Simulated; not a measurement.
Method: DFT PBE, scalar-relativistic, plane waves, PAW. All cells share a 420 eV cutoff and Γ-centred k meshes spaced at most about 0.3 Å⁻¹ (2π included). No spin polarisation.

Temperature and zero-point effects are left out.

**Question.** Which of these relaxed structures of BeZn2O3 is the lowest in energy?
A. Space group Cmc2_1 (No. 36), orthorhombic, a = 9.286 Å, b = 5.353 Å, c = 4.924 Å. Around Be lie 4 O at 1.67–1.69 Å; around Zn lie 4 O at 2.00–2.01 Å; O on a site of symmetry 1 has 1 Be at 1.67 Å and 3 Zn at 2.00–2.01 Å; O on a site of symmetry m is surrounded by 2 Be at 1.67–1.69 Å and 2 Zn at 2.00 Å.
B. Space group P3m1 (No. 156), trigonal, a = 3.068 Å, c = 7.713 Å. Be has 1 O at 1.59 Å and 3 O at 1.84 Å; Zn on its first site has 4 O at 1.97 Å; Zn on its second site is surrounded by 4 O at 1.95–1.96 Å; O on its first site has 3 Be at 1.84 Å and 1 Zn at 1.97 Å; 2 more sites not described.

**Answer.** A. The other, B, lies 121 meV/atom higher. Counting O atoms around Be and Zn (those within 1.25 times the shortest such distance or 1.15 times the sum of covalent radii; a plus sign parts nearer from farther groups): A has Be 4, Zn 4; B has Be 1+3, Zn 4. Both come from invented guesses.

Cells relaxed within their symmetry can be saddle points. Some candidate types were left out of the draw beforehand, so a known form may be missing.
